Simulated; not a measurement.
An input:

```yaml
crystal:
  lattice:
    - [2.9745049091, 0.0, 0.0]
    - [-1.4872524546, 2.575996815, 0.0]
    - [0.0, 0.0, 9.6917716422]
  atoms:
    - { symbol: Li, position: [1.0, 0.0, 1.0] }
    - { symbol: Li, position: [1.0, 1.0, 0.5] }
    - { symbol: Li, position: [0.3333333333, 0.6666666667, 0.25] }
    - { symbol: Li, position: [0.6666666667, 0.3333333333, 0.75] }
hamiltonian:
  xc: pbesol
  pseudopotentials:
    kind: paw
    paw:
      Li: "pseudopotentials/Li.paw"
basis:
  ecutwfc: 420
  fft_grid_basis: typed
kpoints:
  mp_grid: { grid: [13, 13, 4], shift: [0, 0, 0] }
magnetization:
  spin_polarized: false
scf:
  occupations: { method: fermi_dirac, width: 0.1 }
  lower_state_search: "off"
output:
  stress: true
```

Output

```
Warning: the record states the generating functional pbe (its physics header spells it `PBE`), which answers neither for hamiltonian.xc's functional nor for the pbesol family's — results may be inconsistent (PPs are generated against a specific XC)
Engine: dft, aarch64-unknown-linux-gnu
Pseudopotentials: kind: paw
Pseudopotential: Li, paw, valence charge 3, recommended cutoff 420 eV (normal) 
Functional definition: PBEsol
  exchange = pbesol_x
  correlation = pbesol_c
Crystal: 4 atoms, lattice volume = 74.261 Å³
Basis set: ecut = 420 eV, 1389 PW (Γ)
Bands: 10, of which v1, the nominal top of the filled ones, is band 6 counted from 1 (5 counted from 0)
Symmetry: 24 space group operations
Space group: P63/mmc (ITA 194), of the structure as read, at distance tolerance 4.2e-5 Å
k-points: 63 of 676
Non-local potential: Li, projectors of the file, l = 0: 3, l = 1: 2, l = 2: 1
PAW form: soft (Blöchl's): semilocal exchange-correlation on the pseudo side does not see the compensation charge
PAW one-centre angular grid: Li, 110 points (default); XC on 64 Gauss nodes
Initial density: superposition of atomic densities (neutral atoms: chi_scale 0, normalization atom), corrected by the library's trained network
Initial wavefunctions: pseudopotential atomic-orbital guess
Functional: x = pbesol(κ = 0.804, μ = 0.12345679012345678), c = pbesol(β = 0.046)
SCF iter   1: F=—  HF=-812.001975 eV  |F-HF|=—  |Δ(HF+E_count)|=         —  Δρ=1.59e-3  dr2=6.73e-4  ethr=1.77e-3  ⟨swp⟩=4.1  Hψ=3501  notcnv=0
SCF iter   2: F=—  HF=-811.999770 eV  |F-HF|=—  |Δ(HF+E_count)|=   2.21e-3  Δρ=7.23e-4  dr2=1.75e-4  ethr=5.60e-6  ⟨swp⟩=2.0  Hψ=1416  notcnv=0
SCF iter   3: F=—  HF=-811.999372 eV  |F-HF|=—  |Δ(HF+E_count)|=   3.98e-4  Δρ=5.55e-5  dr2=6.25e-6  ethr=1.45e-6  ⟨swp⟩=2.0  Hψ=1017  notcnv=0
SCF iter   4: F=—  HF=-811.999371 eV  |F-HF|=—  |Δ(HF+E_count)|=   1.95e-6  Δρ=2.48e-5  dr2=4.87e-7  ethr=5.20e-8  ⟨swp⟩=1.9  Hψ=722  notcnv=0
iter 5 did not close the SCF: its close was put off for the readings that it lacked (scf_convergence_deferred on its scf_iter line)
SCF iter   5: F=-811.999371 eV  HF=-811.999371 eV  |F-HF|=6.56e-9  |Δ(HF+E_count)|=   1.45e-7  Δρ=5.58e-6  dr2=2.08e-8  ethr=4.06e-9  ⟨swp⟩=1.6  Hψ=726  notcnv=0
SCF iter   6: F=-811.999371 eV  HF=-811.999371 eV  |F-HF|=9.87e-11  |Δ(HF+E_count)|=   9.73e-9  Δρ=5.64e-7  dr2=1.90e-10  ethr=1.74e-10  ⟨swp⟩=1.9  Hψ=1829  notcnv=0
SCF 1 converged in 6 iterations: F = -811.999371 eV  dr2 = 1.90e-10
SCF converged after 6 iterations
Free energy (F): -811.999371 eV
Harris-Foulkes:  -811.999371 eV  (|F-HF|=9.87e-11)
Internal energy: -811.932250 eV  (E = F + TS)
E sigma→0 (E₀):  -811.965810 eV
Entropy (-TS):   -0.067120 eV (-16.780 meV/atom)
Fermi energy:    1.319658 eV
--- Per-component energies (eV) ---
  E_band       = -356.070328
  E_kinetic    = 85.977455
  E_local      = -517.052752  (includes V_loc(G=0)·N_el)
  E_nonlocal   = -132.631975
  E_hartree    = 153.030221
  E_xc         = -40.148223
  E_vxc        = -52.002446  (∫ρ·V_xc dr)
  E_paw        = -78.388843  (= ΣΔE_a)
  E_vpaw       = -46.421267  (= ΣTr[D̂ρ^β])
  E_aug_tail   = 0.000025  (compensation charges beyond the density's cutoff)
  E_ewald      = -282.718158
  E_smearing   = -0.067120  (= −TS)
  E_closure    = -0.000000  (closes the sum)
  Σ components = -811.999371   (vs F -811.999371, Δ=0.00e0)
--- Stress (GPa, compression-positive) ---
        1.290553       0.000000      -0.000000
        0.000000       1.290553      -0.000000
       -0.000000      -0.000000       1.442596
  P = ⅓ Tr σ = 1.3412 GPa (13.412 kbar)
```

Cost: the PBEsol equation of state behind this (4 atoms in its input) needed 1.3 s of wall time on 2 threads of Arm Neoverse V1. The host was shared with other jobs. The program was a development build.
